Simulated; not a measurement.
MgCdTe₂ as one 4-atom ordering (P3m1) on the wurtzite lattice, relaxed with r2SCAN: 10 runs in a plane-wave code, each a construction of maximally localised Wannier functions. Space group P3m1 (No. 156), trigonal; a = 4.607 Å, c = 7.519 Å in the conventional setting, 34.55 Å³ an atom. Mg is surrounded by 4 Te at 2.80–2.81 Å; Cd is surrounded by 4 Te at 2.84 Å; Te is surrounded by 1 Mg at 2.81 Å and 3 Cd at 2.84 Å; Te is surrounded by 3 Mg at 2.80 Å and 1 Cd at 2.84 Å. The cell comes from a prototype generator: it can be a known phase or a hypothetical one. Spin polarisation is off.

```xyz
4
Lattice="4.6070 0.0000 0.0000 -2.3035 3.9897 0.0000 0.0000 0.0000 7.5190" Properties=species:S:1:pos:R:3 pbc="T T T"
Mg    0.0000    2.6598   -0.0200
Cd    2.3035    1.3299    3.7745
Te    0.0000    2.6598    2.7877
Te    2.3035    1.3299    6.6160
```

Windows count from the top of the filled bands; a dash means that no such window was set (without an outer window there is no disentanglement). Rows marked drawn have settings drawn at random (some not listed).

```tsv
functional	SCF mesh	trial orbitals	functions	mesh	window (eV)	frozen (eV)	settings	Ω total (Å²)	Ω invariant (Å²)	largest spread (Å²)	least projectability	interpolation miss of the model's filled bands (eV, to the nearest computed level)
PBE	6×6×4	Te s, Te p	8	6×6×2	–	–	chosen	19.12	17.65	2.61	0.79	0.180
PBE	6×6×4	Te s, Te p	8	6×6×4	–	–	chosen	19.85	18.52	2.67	0.79	0.069
PBE	6×6×4	Te p	6	6×6×2	–	–	chosen	19.24	18.70	3.40	0.78	0.167
PBE	6×6×4	Cd d, Te p	11	6×6×2	–	–	chosen	22.13	21.14	3.24	0.78	0.171
r2SCAN	6×6×4	Cd d	5	6×6×2	–	–	chosen	5.17	5.12	1.33	0.81	0.002
HSE06	6×6×2	Te p	6	6×6×2	–	–	chosen	18.43	17.98	3.23	0.81	–
PBE	6×6×4	Te p	6	2×2×2	–	–	drawn	14.55	14.04	2.94	0.82	0.603
```

Task: Estimate from these rows what the further settings give.
```tsv
functional	SCF mesh	trial orbitals	functions	mesh	window (eV)	frozen (eV)	settings
r2SCAN	6×6×4	Te s, Te p	8	6×6×2	–	–	chosen
PBE	6×6×4	Cd d	5	6×6×2	–	–	chosen
HSE06	6×6×2	Te s, Te p	8	6×6×2	–	–	chosen
```

Result:
```csv
functional,SCF mesh,trial orbitals,functions,mesh,window (eV),frozen (eV),settings,Ω total (Å²),Ω invariant (Å²),largest spread (Å²),least projectability,"interpolation miss of the model's filled bands (eV, to the nearest computed level)"
r2SCAN,6×6×4,"Te s, Te p",8,6×6×2,–,–,chosen,18.69,17.20,2.55,0.80,0.148
PBE,6×6×4,Cd d,5,6×6×2,–,–,chosen,5.09,5.04,1.29,0.82,0.002
HSE06,6×6×2,"Te s, Te p",8,6×6×2,–,–,chosen,18.95,17.55,2.56,0.74,–
```

A dash in the last column means that the miss wasn't evaluated.

For Te s, Te p with PBE the spread goes 19.12 Å² (6×6×2), 19.85 Å² (6×6×4): finite differences on a coarse mesh understate it.

Spin-orbit coupling is left out, which matters wherever the heavy atoms make up the band edges.

Run times: 10 timed runs behind this (inputs of 4 atoms) took 4 to 99 s of wall time each (median 5.1 s), on 4 threads of Intel Xeon 6975P-C (Granite Rapids). Launch command: `dft run input.yaml --threads 4 --pin off --max-ram 3686MiB --backend cpu --events-out ev --progress --plain --runs-dir out`. The hosts were shared with other jobs. The program was a development build.
